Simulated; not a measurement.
**Beryllium, hcp under LDA: testing the Methfessel-Paxton smearing**

A convergence test of the Methfessel-Paxton smearing width. The geometry was relaxed under LDA beforehand and stays fixed; 7 values are run, from 0.01 to 1.0 eV. Wanted are the values from which on the energy stays within 10 and 1 meV/atom, and the pressure within 0.5 GPa, of the narrowest run. Within the series other settings stay, but some runs also write fields, which adds to their time. Spin polarisation is left out.

Computed with an electronic-structure code (DFT LDA, plane waves with PAW, scalar-relativistic, unless a step says otherwise).

## 1. The system as given

Symmetry: P6_3/mmc, No. 194, hexagonal system. Conventional cell: a = 2.230 Å, b = 2.230 Å, c = 3.508 Å, α = 90.00°, β = 90.00°, γ = 120.00°. Be (site symmetry -6m2) has 12 Be at 2.18 to 2.23 Å as nearest neighbours.

Structure file:

```xyz
2
Lattice="2.2295 0.0000 0.0000 -1.1148 1.9308 0.0000 0.0000 0.0000 3.5083" Properties=species:S:1:pos:R:3 pbc="T T T"
Be    0.0000    1.2872    0.8771
Be    1.1148    0.6436    2.6312
```

## 2. With a width of 0.01 eV

The run at 0.01 eV.

Contents of input.yaml:

```yaml
crystal:
  lattice:
    - [2.2295160349, 0.0, 0.0]
    - [-1.1147580175, 1.9308175243, 0.0]
    - [0.0, 0.0, 3.5083258361]
  atoms:
    - { symbol: Be, position: [0.3333333333, 0.6666666667, 0.25] }
    - { symbol: Be, position: [0.6666666667, 0.3333333333, 0.75] }
hamiltonian:
  xc: lda
  pseudopotentials:
    kind: paw
    paw:
      Be: "pseudopotentials/Be.paw"
basis:
  ecutwfc: 420
  fft_grid_basis: typed
kpoints:
  mp_grid: { grid: [16, 16, 9], shift: [0, 0, 0] }
magnetization:
  spin_polarized: false
scf:
  occupations: { method: methfessel_paxton, width: 0.01 }
  lower_state_search: "off"
output:
  stress: true
```

Command:

```
dft run input.yaml --threads 2 --pin off --max-ram 5120MiB --backend cpu --events-out ev --progress --plain --runs-dir out
```

## 3. With a width of 0.03 eV

The run at 0.03 eV.

input.yaml: that of step 2 with these lines changed.

```diff
@@ -22,3 +22,3 @@
 scf:
-  occupations: { method: methfessel_paxton, width: 0.01 }
+  occupations: { method: methfessel_paxton, width: 0.03 }
   lower_state_search: "off"
```

## 4. With a width of 0.1 eV

The run at 0.1 eV.

input.yaml: that of step 3 with these lines changed.

```diff
@@ -22,3 +22,3 @@
 scf:
-  occupations: { method: methfessel_paxton, width: 0.03 }
+  occupations: { method: methfessel_paxton, width: 0.1 }
   lower_state_search: "off"
```

## 5. With a width of 0.2 eV

The run at 0.2 eV.

input.yaml: that of step 4 with these lines changed.

```diff
@@ -22,3 +22,3 @@
 scf:
-  occupations: { method: methfessel_paxton, width: 0.1 }
+  occupations: { method: methfessel_paxton, width: 0.2 }
   lower_state_search: "off"
```

## 6. With a width of 0.3 eV

The run at 0.3 eV.

input.yaml: that of step 5 with these lines changed.

```diff
@@ -22,3 +22,3 @@
 scf:
-  occupations: { method: methfessel_paxton, width: 0.2 }
+  occupations: { method: methfessel_paxton, width: 0.3 }
   lower_state_search: "off"
```

## 7. With a width of 0.6 eV

The run at 0.6 eV.

input.yaml: that of step 6 with these lines changed.

```diff
@@ -22,3 +22,3 @@
 scf:
-  occupations: { method: methfessel_paxton, width: 0.3 }
+  occupations: { method: methfessel_paxton, width: 0.6 }
   lower_state_search: "off"
@@ -26 +26,5 @@
   stress: true
+  write_density: true
+  write_potential: true
+  elf: true
+  volumetric_format: npy
```

## 8. With a width of 1.0 eV

The run at 1.0 eV.

input.yaml: that of step 7 with these lines changed.

```diff
@@ -22,3 +22,3 @@
 scf:
-  occupations: { method: methfessel_paxton, width: 0.6 }
+  occupations: { method: methfessel_paxton, width: 1.0 }
   lower_state_search: "off"
```

(Steps that only read results are left out.)

Before running it: what results should come out?

As calculated:

| quantity | value |
| --- | --- |
| E(σ → 0) stays within 10 meV/atom of 0.01 eV | up to 1.0 eV |
| E(σ → 0) stays within 1 meV/atom | up to 1.0 eV |
| pressure stays within 0.5 GPa | up to 1.0 eV |
| pressure at 0.01 eV | -0.01 GPa |
| energy of a separate run on a finer mesh (26×26×15) | +0.8 meV/atom from 0.01 eV |

**Reading.** The far end, 1.0 eV, lies +0.5 meV/atom and -0.3 GPa from the yardstick. The free energy F moves by +5.0 meV/atom over the range, and the estimate for σ → 0 by +0.5. This scheme cancels the term in the square of the width, so F moves little up to 0.2 eV. The mesh (16×16×9) is fixed, so the narrowest widths carry a k-point error of their own. The yardstick itself is unsettled by 0.8 meV/atom against the finer mesh, so the thresholds above hold only within this series, and wider smearing, which averages over more states, can land nearer the fine-mesh value than the narrowest does. The cell taken over is 7 % smaller than the measured one (8.11 Å³/atom, COD).

Timing: 8 timed runs behind this (inputs of 2 atoms) took 0.63 to 2.8 s of wall time each (median 0.68 s), on 2 threads of Arm Neoverse V1. The hosts were shared with other jobs. The program was a development build.
